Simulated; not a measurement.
# What moves the pressure of Al?

```
CELL_PARAMETERS angstrom
0.00000 3.02335 3.02335
3.02335 0.00000 3.02335
3.02335 3.02335 0.00000
ATOMIC_POSITIONS crystal
Al 0.00000 0.00000 0.00000
Al 0.25000 0.25000 0.25000
```

Atom numbers follow the list: Al1, Al2.

The structure comes from a relaxation in the same program, started in the diamond type, and has space group Fd-3m. Whether it is a known phase or the ground state wasn't checked.

Method: DFT, PBE, all-electron LAPW, scalar-relativistic.

Settings: a Γ-centred 9×9×9 k mesh, Fermi–Dirac smearing of 0.08 eV, basis error target 0.25 meV/atom, no spin polarisation.

In this reference run the pressure is 0.0 GPa (positive in compression). Each change below is made alone, on the same k mesh, with fractional coordinates held unless an atom is moved; x, y and z are the Cartesian axes.

Question: Order the changes by the shift of the pressure, most negative first.
A. functional pbesol
B. functional lda
C. volume scaled by 0.98
D. functional r2scan
E. no relativity

Answer: B (-1.8 GPa), A (-1.0 GPa), D (-0.4 GPa), E (0.0 GPa), C (+0.8 GPa).

Timing: 6 timed runs behind this (inputs of 2 atoms) took 4.6 to 9.1 s of wall time each (median 5.9 s), on one thread (processor not recorded). The program was a development build.
